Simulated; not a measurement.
Theory: DFT PBE, scalar-relativistic, plane waves, PAW. All cells share a 420 eV cutoff and Γ-centred k meshes spaced about 0.3 Å⁻¹ or finer (0.25 for metals, 2π included). Collinear spin where magnetic atoms keep a moment.

Temperature and zero-point effects are left out.

Two forms of Fe₂PbO were relaxed alike.

A. (ferromagnetic moments up to 2.2 μB)

```yaml
crystal:
  lattice:
    - [3.75877, 0.00000, 0.00000]
    - [0.00000, 3.75877, 0.00000]
    - [0.00000, 0.00000, 4.54702]
  atoms:
    - { symbol: Fe, position: [0.00000, 0.50000, 0.00000] }
    - { symbol: Fe, position: [0.50000, 0.00000, 0.00000] }
    - { symbol: Pb, position: [0.50000, 0.50000, 0.50000] }
    - { symbol: O, position: [0.00000, 0.00000, 0.00000] }
```

B. (ferromagnetic moments up to 2.9 μB)

```yaml
crystal:
  lattice:
    - [3.98043, 0.00000, 0.00000]
    - [0.00000, 3.98043, 0.00000]
    - [0.00000, 0.00000, 8.06490]
  atoms:
    - { symbol: Fe, position: [0.00000, 0.00000, 0.00000] }
    - { symbol: Fe, position: [0.50000, 0.50000, 0.00000] }
    - { symbol: Fe, position: [0.00000, 0.50000, 0.73520] }
    - { symbol: Fe, position: [0.50000, 0.00000, 0.26480] }
    - { symbol: Pb, position: [0.00000, 0.50000, 0.36540] }
    - { symbol: Pb, position: [0.50000, 0.00000, 0.63460] }
    - { symbol: O, position: [0.00000, 0.50000, 0.97912] }
    - { symbol: O, position: [0.50000, 0.00000, 0.02088] }
```

**Question.** Which is lower in energy, and by how much?

**Answer.** A is lower, by 134 meV/atom. A has space group P4/mmm (No. 123), 16.1 Å³/atom and no gap on its mesh; B has space group P4/nmm (No. 129), 16.0 Å³/atom and no gap. Counting Fe or Pb atoms around O (for each partner element, those within 1.25 times its shortest distance or 1.15 times the sum of covalent radii, where it is the nearest in units of that sum or under 1.3), A has O 4 and B has O 5. Both come from trial cells of a structure search.

These runs have no spin–orbit coupling, which can matter for Pb. No Hubbard U is applied to the 3d shell of Fe. Another magnetic order may lie lower. A has imaginary phonons (to 26i cm⁻¹ on its k mesh, which matters in a metal), so it may be a saddle point. A kick in its own cell came back all the same. Other cells relaxed within their symmetry can be saddle points.

Wall time of the runs, where recorded: PBE cell relaxation (2 runs, 4 to 8 atoms), 59 s to 3 min each on one thread; PBE phonon run, 10 min on 3 threads. They ran on AMD EPYC 9R45 (Zen 5). Launch command of the longest: `dft run input.yaml --threads 3 --pin off --max-ram 7680MiB --backend cpu --events-out ev --progress --plain --runs-dir out`. The times give a sense of scale, and aren't a controlled comparison. The hosts were shared with other jobs. The program was a development build.
